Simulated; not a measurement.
Level of theory: DFT PBE, scalar-relativistic, plane waves, PAW. Plane waves to 420 eV, a 12×12×2 mesh through Γ for the 12-atom cell and 0.02 eV Gaussian smearing; no spin polarisation.

Formation energies are uncorrected and count from the elements' standard states at the same level.

Task: Suggest a trial structure for a hexagonal wide-gap insulator that holds Sc and 2 more elements, with a gap near 3.2 eV, a formation energy near −1.38 eV/atom and a density near 3.28 g/cm³, in a cell of 12 atoms.

Result: ScAl₂N₃, space group P6_3mc (No. 186). Around Sc lie 3 N at 2.02 Å and 1 N at 2.16 Å; Al on its first site has 4 N at 1.91–1.96 Å; around Al on its second site lie 4 N at 1.90–1.95 Å; N on its first site is surrounded by 4 Al at 1.91–1.95 Å; 2 more sites not described.

Space group P6_3mc (No. 186). a = 3.254 Å, b = 3.254 Å, c = 15.584 Å, α = 90.00°, β = 90.00°, γ = 120.00°
| atom | site | symmetry | x | y | z |
| --- | --- | --- | --- | --- | --- |
| Sc | 2b | 3m. | 0.6667 | 0.3333 | 0.4977 |
| Al | 2b | 3m. | 0.6667 | 0.3333 | 0.1720 |
| Al | 2b | 3m. | 0.6667 | 0.3333 | 0.8285 |
| N | 2b | 3m. | 0.6667 | 0.3333 | 0.2948 |
| N | 2b | 3m. | 0.6667 | 0.3333 | 0.6365 |
| N | 2b | 3m. | 0.6667 | 0.3333 | 0.9504 |

| Quantity | Value |
| --- | --- |
| Volume per atom | 11.91 Å³ |
| Density | 3.28 g/cm³ |
| Formation energy | −1.376 eV/atom |
| Gap on the 12×12×2 mesh of the 12-atom cell | 3.22 eV |

The structure comes from a generated guess, relaxed at this level; another structure or a mixture of phases may lie lower. The answer needn't be unique; the calculation gave this one.

Kohn–Sham gaps at this level usually fall short of measured ones. Symmetry constrained the relaxation, so the result can be a saddle point. Another cell of ScAl2N3 relaxed alike, in P31m, lies 19 meV/atom lower, so this cell isn't the stable form at this level.

Wall-clock times with 12 atoms in the input, where recorded: PBE single point, 13 s; PBE cell relaxation (3 runs), 1.9 min each. They ran on one thread of Intel Xeon at 2.5 GHz (Skylake/Cascade Lake). Launch command: `dft run input.yaml --threads 1 --pin off --max-ram 2560MiB --backend cpu --events-out ev --progress --plain --runs-dir out`. Each time covers all that its run computed. The hosts were shared, so the times are rough. The program was a development build.
